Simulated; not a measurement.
Theory: DFT PBE, scalar-relativistic, plane waves, PAW. All cells share a 420 eV cutoff and Γ-centred k meshes spaced at most about 0.3 Å⁻¹ (about 0.25 or finer for metals, 2π included). No spin polarisation.

Each guess is relaxed in cell and atoms at zero pressure, on a coarse mesh first where it starts far from rest and then on a converged one. The steps can't lower the symmetry of the start, but it can rise. Energies are static (0 K, no zero-point motion).

Two unrelaxed guesses for CdBi3O:

A.

```xyz
5
Lattice="4.7155 0.0000 0.0000 0.0000 4.7155 0.0000 0.0000 0.0000 4.7155" Properties=species:S:1:pos:R:3 pbc="T T T"
Cd    2.3577    2.3577    2.3577
Bi    2.3577    2.3577    0.0000
Bi    0.0000    2.3577    2.3577
Bi    2.3577    0.0000    2.3577
O     0.0000    0.0000    0.0000
```

B.

```xyz
5
Lattice="4.6751 0.0000 0.0000 0.0000 4.6751 0.0000 0.0000 0.0000 4.6751" Properties=species:S:1:pos:R:3 pbc="T T T"
Cd    2.3375    2.3375    2.3375
Bi    2.3375    0.0000    0.0000
Bi    0.0000    2.3375    0.0000
Bi    0.0000    0.0000    2.3375
O     0.0000    0.0000    0.0000
```

Question: Which guess leads to the lower structure, and by how much?

Answer: B ends lower, by 1.15 eV/atom. A: Pm-3m at 21.0 Å³/atom → Pm-3m (antiperovskite type) at 35.6 Å³/atom; B: Pm-3m at 20.4 Å³/atom → Pm-3m (antiperovskite type) at 25.3 Å³/atom. Counting Bi or Cd atoms around O (for each partner element, those within 1.25 times its shortest distance or 1.15 times the sum of covalent radii, where it is the nearest in units of that sum or under 1.3; the shortest distance is added where it is long for a bond), the end of A has O 12 from 4.0 Å and the end of B has O 6. End of A. Conventional cell: a = 5.627 Å. Cd is surrounded by 6 Bi at 2.81 Å; Bi has 2 Cd at 2.81 Å, 4 O at 3.98 Å and 8 Bi at 3.98 Å; O has 12 Bi at 3.98 Å (long contacts). End of B. Conventional cell: a = 5.022 Å. Cd is surrounded by 12 Bi at 3.55 Å; Bi is surrounded by 2 O at 2.51 Å, 4 Cd at 3.55 Å and 8 Bi at 3.55 Å; around O lie 6 Bi at 2.51 Å.

Ends held by symmetry can be saddle points. Neither end is the lowest form computed: that has space group P4/mmm (No. 123) and lies 59 meV/atom below the better end. Spin–orbit coupling, which can matter for Bi, is left out. Some structure types and database cells were kept out of the candidates from the start, so a known form may be missing.
